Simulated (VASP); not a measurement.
# InAs: an input that fails (parallel tempering)

InAs, F-43m (no. 216), 8 atoms in the cell.

01/INCAR:
```
GGA = PE
PREC = Normal
ENCUT = 210
EDIFF = 1e-05
NELMIN = 4
NELM = 60
ALGO = Normal
LREAL = Auto
LASPH = .TRUE.
ISMEAR = 0
SIGMA = 0.05
ISYM = 0
LWAVE = .FALSE.
LCHARG = .FALSE.
IBRION = 0
NSW = 200
POTIM = 3.0
ISIF = 2
RANDOM_SEED = 227743 0 0
MDALGO = 3
LANGEVIN_GAMMA = 10 10
IMAGES = 3
LTEMPER = .TRUE.
NTEMPER = 5
TEBEG = 300
TEEND = 300
```

02/INCAR:
```
GGA = PE
PREC = Normal
ENCUT = 210
EDIFF = 1e-05
NELMIN = 4
NELM = 60
ALGO = Normal
LREAL = Auto
LASPH = .TRUE.
ISMEAR = 0
SIGMA = 0.05
ISYM = 0
LWAVE = .FALSE.
LCHARG = .FALSE.
IBRION = 0
NSW = 200
POTIM = 3.0
ISIF = 2
RANDOM_SEED = 227744 0 0
MDALGO = 3
LANGEVIN_GAMMA = 10 10
IMAGES = 3
LTEMPER = .TRUE.
NTEMPER = 5
TEBEG = 600
TEEND = 600
```

03/INCAR:
```
GGA = PE
PREC = Normal
ENCUT = 210
EDIFF = 1e-05
NELMIN = 4
NELM = 60
ALGO = Normal
LREAL = Auto
LASPH = .TRUE.
ISMEAR = 0
SIGMA = 0.05
ISYM = 0
LWAVE = .FALSE.
LCHARG = .FALSE.
IBRION = 0
NSW = 200
POTIM = 3.0
ISIF = 2
RANDOM_SEED = 227745 0 0
MDALGO = 3
LANGEVIN_GAMMA = 10 10
IMAGES = 3
LTEMPER = .TRUE.
NTEMPER = 5
TEBEG = 900
TEEND = 900
```

INCAR:
```
SYSTEM = InAs
GGA      = PE             ! functional
PREC     = Normal         ! precision mode
ENCUT    = 210            ! plane-wave cutoff, eV
EDIFF    = 1E-5           ! SCF threshold, eV
NELMIN   = 4            
NELM     = 60             ! most SCF steps
ALGO     = Normal         ! electronic algorithm
LREAL    = Auto         
LASPH    = .TRUE.         ! aspherical terms in the spheres
ISMEAR   = 0              ! smearing method
SIGMA    = 0.05           ! smearing width, eV
ISYM     = 0            
LWAVE    = .FALSE.        ! write WAVECAR
LCHARG   = .FALSE.        ! write CHGCAR
IBRION   = 0              ! ionic algorithm
NSW      = 200            ! ionic steps
POTIM    = 3.0            ! step
ISIF     = 2              ! what is computed and relaxed
RANDOM_SEED= 227743 0 0   
MDALGO   = 3            
LANGEVIN_GAMMA= 10 10        
IMAGES   = 3            
LTEMPER  = .TRUE.       
NTEMPER  = 5            
TEBEG    = 300          
TEEND    = 300           
```

KPOINTS:
```
k-points
0
Monkhorst-Pack
  2 2 2
```

01/POSCAR:
```
InAs
1.0
    6.0360000000      0.0000000000      0.0000000000
    0.0000000000      6.0360000000      0.0000000000
    0.0000000000      0.0000000000      6.0360000000
In As
4 4
Direct
    0.0000000000      0.0000000000      0.0000000000
    0.0000000000      0.5000000000      0.5000000000
    0.5000000000      0.0000000000      0.5000000000
    0.5000000000      0.5000000000      0.0000000000
    0.2500000000      0.2500000000      0.2500000000
    0.2500000000      0.7500000000      0.7500000000
    0.7500000000      0.2500000000      0.7500000000
    0.7500000000      0.7500000000      0.2500000000
```

02/POSCAR:
```
InAs
1.0
    6.0360000000      0.0000000000      0.0000000000
    0.0000000000      6.0360000000      0.0000000000
    0.0000000000      0.0000000000      6.0360000000
In As
4 4
Direct
    0.0000000000      0.0000000000      0.0000000000
    0.0000000000      0.5000000000      0.5000000000
    0.5000000000      0.0000000000      0.5000000000
    0.5000000000      0.5000000000      0.0000000000
    0.2500000000      0.2500000000      0.2500000000
    0.2500000000      0.7500000000      0.7500000000
    0.7500000000      0.2500000000      0.7500000000
    0.7500000000      0.7500000000      0.2500000000
```

03/POSCAR:
```
InAs
1.0
    6.0360000000      0.0000000000      0.0000000000
    0.0000000000      6.0360000000      0.0000000000
    0.0000000000      0.0000000000      6.0360000000
In As
4 4
Direct
    0.0000000000      0.0000000000      0.0000000000
    0.0000000000      0.5000000000      0.5000000000
    0.5000000000      0.0000000000      0.5000000000
    0.5000000000      0.5000000000      0.0000000000
    0.2500000000      0.2500000000      0.2500000000
    0.2500000000      0.7500000000      0.7500000000
    0.7500000000      0.2500000000      0.7500000000
    0.7500000000      0.7500000000      0.2500000000
```

Commands:
```
cat potpaw_PBE.64/In/POTCAR potpaw_PBE.64/As/POTCAR > POTCAR
mpirun -np 4 vasp_std > vasp.out
```

VASP stops with:
```
M_divide: can not subdivide            4 nodes by           3
```

Cause: ranks not divisible by the images.

The VASP run behind this (8 atoms in its input) lasted 0.5 s of wall time on 4 MPI ranks of Intel Xeon 6975P-C (Granite Rapids). The host was shared, so the time is rough.
